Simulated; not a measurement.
# Equation of state of germanium, diamond

Computed with DFT, RPBE, plane waves (420 eV) with PAW, scalar-relativistic. The PAW files were generated under PBE, with cores re-solved for the functional.

The cell is scaled uniformly from the relaxed one, with fractional coordinates and shape fixed. Energies are extrapolated to zero smearing, pressures are those at the given smearing. Magnetic state: spin not included.

```
V (Å³/atom)  E − E₀ (meV/atom)  P (GPa)
     21.757               69.6     8.88
     22.746               27.2     5.08
     23.735                5.3     2.11
     24.724                0.1    -0.27
     25.713                7.9    -2.13
     26.702               25.9    -3.59
     27.691               51.9    -4.73
```

(1) Fit a third-order Birch-Murnaghan equation.

## Answers

(1) V₀ = 24.59 Å³/atom, B₀ = 54 GPa, B₀′ = 4.9.

Time and hardware: 7 timed runs behind this (RPBE equation of state; inputs of 2 atoms) took 1 to 1.1 s of wall time each (median 1.1 s), on 4 threads (processor not recorded). The program was a development build.
